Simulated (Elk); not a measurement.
**Doping SrTe through the nuclear charge of Sr**

In a virtual crystal each site holds one averaged atom with a fractional nuclear charge, a model of a random alloy or of doping without local disorder.

The cell is held:

```
cell (Å)
  0.0000 3.1072 3.1072
  3.1072 0.0000 3.1072
  3.1072 3.1072 0.0000
atom  nuclear charge  fractional position
  1  38.00  0.0000 0.0000 0.0000
  2  52.00  0.5000 0.5000 0.5000
```

This is a prototype cell at a chosen volume, and whether it is the ground state is a separate question.

Level of theory: DFT with PBE, scalar-relativistic, in Elk 11.2.3 (with local patches); a Γ-centred 8×8×8 k mesh, Fermi–Dirac smearing of 0.054 eV, R·Kmax = 7.5, lmax = 8, sphere radii Sr 2.40, Te 2.40 bohr, no spin polarisation. all-electron APW+lo with Dirac cores.

Spin–orbit coupling is left out of the bands (the Dirac cores keep it), which matters for the heavy atoms. The Elk basis is close to the shipped one, so empty levels can be off by a tenth of an eV or more.

Atom 1 changes charge, and the electrons follow. A fractional atom takes the basis of the next heavier element. The Te 4p3/2 level counts as depth below the Fermi level (valence top where gapped). N(EF) comes from the interpolated density of states, gaps from the mesh and a band path.

```json
{"charges": "37.00 (Rb)", "gap (eV)": "0.00", "N(EF), interpolated DOS (states/eV/atom)": "1.61", "sphere electrons − Z, atom 1": "?", "interstitial electrons": "4.380", "Te 4p3/2 (eV)": "105.03"}
{"charges": "37.75 (Rb–Sr)", "gap (eV)": "0.00", "N(EF), interpolated DOS (states/eV/atom)": "0.49", "sphere electrons − Z, atom 1": "-2.134", "interstitial electrons": "4.614", "Te 4p3/2 (eV)": "104.63"}
{"charges": "37.90 (Rb–Sr)", "gap (eV)": "0.00", "N(EF), interpolated DOS (states/eV/atom)": "0.18", "sphere electrons − Z, atom 1": "-2.205", "interstitial electrons": "4.671", "Te 4p3/2 (eV)": "104.76"}
{"charges": "38.00 (Sr)", "gap (eV)": "1.05", "N(EF), interpolated DOS (states/eV/atom)": "0", "sphere electrons − Z, atom 1": "-2.254", "interstitial electrons": "4.708", "Te 4p3/2 (eV)": "105.08"}
{"charges": "38.10 (Sr–Y)", "gap (eV)": "0.00", "N(EF), interpolated DOS (states/eV/atom)": "0.11", "sphere electrons − Z, atom 1": "-2.295", "interstitial electrons": "4.760", "Te 4p3/2 (eV)": "106.67"}
{"charges": "39.00 (Y)", "gap (eV)": "0.00", "N(EF), interpolated DOS (states/eV/atom)": "0.66", "sphere electrons − Z, atom 1": "-2.574", "interstitial electrons": "5.121", "Te 4p3/2 (eV)": "107.53"}
```

Task: Give the missing entry: row "37.00 (Rb)", column "sphere electrons − Z, atom 1".

Result: -1.812.

Time and hardware: 6 timed runs behind this (inputs of 2 atoms) took 19 to 26 s of wall time each (median 20 s), on one thread of Intel Xeon 6975P-C (Granite Rapids). Launch command: `OMP_NUM_THREADS=1 elk`. The hosts were shared, so the times are rough.
